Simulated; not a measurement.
How well defined is a computed U? LaGa$_{2}$ by linear response

```cif
data_structure
_symmetry_space_group_name_H-M 'P 1'
_symmetry_Int_Tables_number 1
_cell_length_a 4.3033
_cell_length_b 4.3033
_cell_length_c 4.4372
_cell_angle_alpha 90.000
_cell_angle_beta 90.000
_cell_angle_gamma 120.000
_cell_volume 71.16
loop_
_atom_site_label
_atom_site_type_symbol
_atom_site_fract_x
_atom_site_fract_y
_atom_site_fract_z
_atom_site_occupancy
La1 La 0.00000 0.00000 0.00000 1
Ga1 Ga 0.33333 0.66667 0.50000 1
Ga2 Ga 0.66667 0.33333 0.50000 1
```

Plane waves and PAW, scalar-relativistic (no spin–orbit coupling), 8×8×6 or 9×9×6 k-mesh, space group P6/mmm; spin: none. U acts on the La 4f shell and is computed by perturbation theory on the q mesh given, once or until it repeats.

Problem. Which U does each protocol give?

Solution. 
| k-mesh | functional | mode | start | q mesh | projectors | cutoff (eV) | U (eV) | occupation in the last response cycle | gap with U |
| --- | --- | --- | --- | --- | --- | --- | --- | --- | --- |
| 8×8×6 | PBE | one shot | U = 0 | 2×2×2 | all electron orthogonalised atomic | 420 | La 4f: 3.58 | 0.13 | zero (metallic on this mesh) |
| 8×8×6 | PBE | self-consistent | U = 0 | 2×2×2 | all electron orthogonalised atomic | 420 | La 4f: 2.71 | 0.07 | zero (metallic on this mesh) |
| 9×9×6 | PBE | one shot | U = 0 | 3×3×3 | all electron orthogonalised atomic | 420 | La 4f: 3.62 | 0.13 | zero (metallic on this mesh) |
| 8×8×6 | LDA | one shot | U = 0 | 2×2×2 | all electron orthogonalised atomic | 420 | La 4f: 3.69 | 0.13 | zero (metallic on this mesh) |
| 8×8×6 | PBE | one shot | U = 0 | 2×2×2 | orthogonalised atomic | 420 | La 4f: 3.12 | 0.15 | zero (metallic on this mesh) |

U is the difference of the inverse responses of the shell's occupation to a shift of its level, χ0⁻¹ − χ⁻¹. For the run that gives 3.12 eV: 1/(-0.08758) − 1/(-0.06876) = -11.42 + 14.54 = 3.12 eV. χ0 is the response at fixed potentials; the self-consistent χ is smaller in size, because the electrons' repulsion opposes the change. With all else alike, changing the projectors from all electron orthogonalised atomic to orthogonalised atomic moves U by -0.46 eV; changing the functional from PBE to LDA moves U by +0.11 eV; changing the mode from one shot to self-consistent moves U by -0.87 eV. The values for La 4f spread over 1.0 eV, so a U holds for its own projectors and protocol alone.

Caveats: a nearly full, half-full or empty shell responds weakly, so its U is sensitive; a shell that carries U holds about half an electron or less, so its U is sensitive to the projectors and mainly moves empty levels; filled bands differ between k-points; the cell was built on a prototype listed for this compound, which may not be its ambient form; the q mesh was changed only together with the k-mesh, which moved U by 0.04 eV.

The choice between one shot and self-consistency matters most here, ahead of the projectors, while the functional hardly counts. Lanthanum is essentially trivalent with an empty 4f shell, so the small occupation measures f character mixed into occupied La–Ga bands, and not a localised f electron. Applying U raises the empty 4f levels and weakens this mixing, in line with the fall in occupation from 0.13 to 0.07. The second response therefore probes a different, less hybridised state, which probably accounts for the lower self-consistent U. The result is also delicate because U is a modest difference between two large inverse responses, so a small relative change in either shifts it noticeably.

The metallic result says little about the quality of any of these U values: with one formula unit per cell the electron count is odd, so bands without spin polarisation cannot all be completely filled or empty. Deciding which U best serves the spectrum would need the 4f level positions compared with inverse photoemission.

Run times: 5 timed runs behind this (inputs of 3 atoms) took 24 s to 2.6 min of wall time each (median 25 s), on 4 threads of Arm Neoverse V1. Launch command: `dft run input.yaml --threads 4 --pin off --max-ram 6144MiB --backend cpu --events-out ev --progress --plain --runs-dir out`. The hosts were shared, and the program was a development build.
